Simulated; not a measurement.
Input

```yaml
crystal:
  lattice:
    - [2.4518149718, 0.0, 0.0]
    - [0.0, 2.4518149718, 0.0]
    - [0.0, 0.0, 3.7595280178]
  atoms:
    - { symbol: Fe, position: [0.0, 1.0, 0.0], spin: 1.64 }
    - { symbol: Fe, position: [0.5, 0.5, 0.5], spin: -1.64 }
hamiltonian:
  xc: blyp
  pseudopotentials:
    kind: paw
    paw:
      Fe: "pseudopotentials/Fe.paw"
basis:
  ecutwfc: 420
  fft_grid_basis: typed
kpoints:
  mp_grid: { grid: [21, 21, 14], shift: [0, 0, 0] }
magnetization:
  spin_polarized: true
scf:
  occupations: { method: fermi_dirac, width: 0.05 }
```

and its output:

```
Engine: dft, x86_64-unknown-linux-gnu
Pseudopotentials: kind: paw
Pseudopotential: Fe, paw, valence charge 16, recommended cutoff 420 eV (normal) 
Functional definition: BLYP
  parameter beta = 0.0042
  parameter a = 0.04918
  parameter b = 0.132
  parameter c = 0.2533
  parameter d = 0.349
  exchange = b88_x(beta = beta)
  correlation = lyp_c(a = a, b = b, c = c, d = d)
Crystal: 2 atoms, lattice volume = 22.600 Å³
Basis set: ecut = 420 eV, 421 PW (Γ), exchange–correlation on 36×36×54 points (8 copies of the dense FFT grid, shifted against one another)
Bands: 22, of which v1, the nominal top of the filled ones, is band 16 counted from 1 (15 counted from 0)
Symmetry: 16 space group operations
Space group: P4/mmm (ITA 123), of the structure as read, at distance tolerance 2.8e-5 Å
Magnetic group: BNS 123.350 (UNI 1010), of the structure as read, at distance tolerance 2.8e-5 Å
k-points: 528 of 6174
Non-local potential: Fe, projectors of the file, l = 0: 3, l = 1: 2, l = 2: 3, l = 3: 1
PAW form: soft (Blöchl's): semilocal exchange-correlation on the pseudo side does not see the compensation charge
PAW frozen core: Fe, regenerated for the run's functional, and the local potential with it (the file was generated under x = pbe(κ = 0.804, μ = 0.2195149727645171), c = pbe(β = 0.06672455060314922))
PAW one-centre angular grid: Fe, 590 points (default); XC on 64 Gauss nodes
Initial density: superposition of atomic densities (chi_scale 0.1, normalization cell)
Starting moments: Σ|m| = 3.28 μB on 2 of 2 sites
Starting magnetic order: antiferromagnet; a translation exchanges its spin sublattices: spin-degenerate at every k-point
Initial wavefunctions: pseudopotential atomic-orbital guess
Functional: x = b88, c = lyp
the translation (0.5, 0.5, 0.5) carries every atom to within crystal.symmetry.tolerance of an atom of its element with the starting moment reversed, but both spin channels are solved: the dense FFT box has an odd point count along it
SCF iter   1: F=—  HF=-8975.928890 eV  |F-HF|=—  |Δ(HF+E_count)|=         —  Δρ=6.95e-2 (↑6.95e-2 ↓6.95e-2)  dr2=2.52e0  dr2_m=9.19e-2  M=0.000 μB ∫|m|=2.964 μB  β_m=0.30  ethr=3.10e-3  ⟨swp⟩=4.4  Hψ=86650  notcnv=0
Mixer restart at iter 1: flushing history
SCF iter   2: F=—  HF=-8975.047246 eV  |F-HF|=—  |Δ(HF+E_count)|=   8.82e-1  Δρ=3.21e-2 (↑3.21e-2 ↓3.21e-2)  dr2=2.49e-1  dr2_m=1.33e-1  M=0.000 μB ∫|m|=3.317 μB  β_m=0.36  ethr=3.10e-3  ⟨swp⟩=2.9  Hψ=45065  notcnv=0  defer=62
SCF iter   3: F=—  HF=-8975.496064 eV  |F-HF|=—  |Δ(HF+E_count)|=   4.49e-1  Δρ=2.28e-2 (↑2.28e-2 ↓2.28e-2)  dr2=1.24e-2  dr2_m=1.01e-1  M=-0.000 μB ∫|m|=3.454 μB  β_m=0.67  ethr=7.77e-4  ⟨swp⟩=2.4  Hψ=34327  notcnv=0  defer=62
SCF iter   4: F=—  HF=-8976.023190 eV  |F-HF|=—  |Δ(HF+E_count)|=   5.27e-1  Δρ=1.36e-2 (↑1.36e-2 ↓1.36e-2)  dr2=4.23e-2  dr2_m=2.27e-2  M=0.000 μB ∫|m|=3.451 μB  β_m=0.83  ethr=3.88e-5  ⟨swp⟩=2.8  Hψ=50326  notcnv=0  defer=62
SCF iter   5: F=—  HF=-8976.128402 eV  |F-HF|=—  |Δ(HF+E_count)|=   1.05e-1  Δρ=1.51e-3 (↑1.51e-3 ↓1.11e-3)  dr2=1.43e-4  dr2_m=2.88e-4  M=-0.001 μB ∫|m|=3.379 μB  β_m=0.88  ethr=3.88e-5  ⟨swp⟩=2.8  Hψ=50026  notcnv=0  defer=52
SCF iter   6: F=—  HF=-8976.132146 eV  |F-HF|=—  |Δ(HF+E_count)|=   3.74e-3  Δρ=1.61e-3 (↑1.61e-3 ↓1.41e-3)  dr2=2.02e-3  dr2_m=7.32e-6  M=0.003 μB ∫|m|=3.376 μB  β_m=0.88  ethr=4.47e-7  ⟨swp⟩=2.1  Hψ=51265  notcnv=0  defer=33
SCF iter   7: F=—  HF=-8976.132057 eV  |F-HF|=—  |Δ(HF+E_count)|=   8.87e-5  Δρ=3.29e-4 (↑3.29e-4 ↓1.29e-4)  dr2=1.03e-5  dr2_m=1.05e-5  M=0.001 μB ∫|m|=3.375 μB  β_m=0.85  ethr=4.47e-7  ⟨swp⟩=2.0  Hψ=39486  notcnv=0  defer=32
SCF iter   8: F=—  HF=-8976.132057 eV  |F-HF|=—  |Δ(HF+E_count)|=   3.96e-7  Δρ=1.34e-4 (↑1.15e-4 ↓1.34e-4)  dr2=4.27e-6  dr2_m=1.78e-6  M=0.000 μB ∫|m|=3.375 μB  β_m=0.92  ethr=3.20e-8  ⟨swp⟩=1.5  Hψ=24641  notcnv=0  defer=32
SCF iter   9: F=—  HF=-8976.132058 eV  |F-HF|=—  |Δ(HF+E_count)|=   5.03e-7  Δρ=4.24e-5 (↑4.24e-5 ↓3.27e-5)  dr2=7.51e-7  dr2_m=4.69e-8  M=0.000 μB ∫|m|=3.374 μB  β_m=0.87  ethr=1.33e-8  ⟨swp⟩=2.2  Hψ=29386  notcnv=0  defer=32
SCF iter  10: F=—  HF=-8976.132057 eV  |F-HF|=—  |Δ(HF+E_count)|=   4.36e-8  Δρ=2.03e-5 (↑1.36e-5 ↓2.03e-5)  dr2=1.88e-7  dr2_m=5.48e-9  M=-0.000 μB ∫|m|=3.374 μB  β_m=0.76  ethr=2.35e-9  ⟨swp⟩=2.2  Hψ=30337  notcnv=0  defer=32
SCF iter  11: F=—  HF=-8976.132057 eV  |F-HF|=—  |Δ(HF+E_count)|=   7.22e-9  Δρ=3.92e-6 (↑3.92e-6 ↓3.12e-6)  dr2=7.99e-9  dr2_m=6.28e-10  M=-0.000 μB ∫|m|=3.374 μB  β_m=0.82  ethr=5.88e-10  ⟨swp⟩=2.1  Hψ=28532  notcnv=0  defer=32
SCF iter  12: F=-8976.132057 eV  HF=-8976.132057 eV  |F-HF|=2.10e-9  |Δ(HF+E_count)|=   2.27e-9  Δρ=1.85e-6 (↑1.85e-6 ↓1.42e-6)  dr2=2.25e-9  dr2_m=1.26e-10  M=-0.000 μB ∫|m|=3.374 μB  ethr=2.50e-11  ⟨swp⟩=1.1  Hψ=57847  notcnv=0
SCF 1 converged in 12 iterations: F = -8976.132057 eV  dr2 = 2.25e-9
SCF converged after 12 iterations
Magnetization: -0.0000 μB (16.0000 up, 16.0000 down)
Absolute magnetization: 3.3737 μB (∫|ρ↑−ρ↓|, with the PAW one-centre terms)
Spin contamination: 1.2613 ħ² per cell (⟨S²⟩ above its minimum at these occupations)
Per-site moments (μB) at R_I (Å): [(1.6263531134105143, 1.0113736758675003), (-1.6263606308447374, 1.0113736758675003)]
Free energy (F): -8976.132057 eV
Harris-Foulkes:  -8976.132057 eV  (|F-HF|=2.10e-9)
Internal energy: -8976.110787 eV  (E = F + TS)
E sigma→0 (E₀):  -8976.121422 eV
Entropy (-TS):   -0.021270 eV (-10.635 meV/atom)
Fermi energy:    19.316261 eV
--- Per-component energies (eV) ---
  E_band       = -406.967943
  E_kinetic    = 703.853802
  E_local      = -4116.898477  (includes V_loc(G=0)·N_el)
  E_nonlocal   = 429.986156
  E_hartree    = 1734.034283
  E_xc         = -232.898614
  E_vxc        = -299.295971  (∫ρ·V_xc dr)
  E_paw        = -2750.286067  (= ΣΔE_a)
  E_vpaw       = -592.682480  (= ΣTr[D̂ρ^β])
  E_aug_tail   = 0.001653  (compensation charges beyond the density's cutoff)
  E_ewald      = -4743.923422
  E_core_change = 0.019898  (= ΣΔE_core)
  E_smearing   = -0.021270  (= −TS)
  E_closure    = 0.000000  (closes the sum)
  Σ components = -8976.132057   (vs F -8976.132057, Δ=0.00e0)
```

Time and hardware: the run behind this (2 atoms in its input) needed 14 s of wall time on 2 threads of Intel Xeon 6975P-C (Granite Rapids). The host was shared with other jobs. The program was a development build.
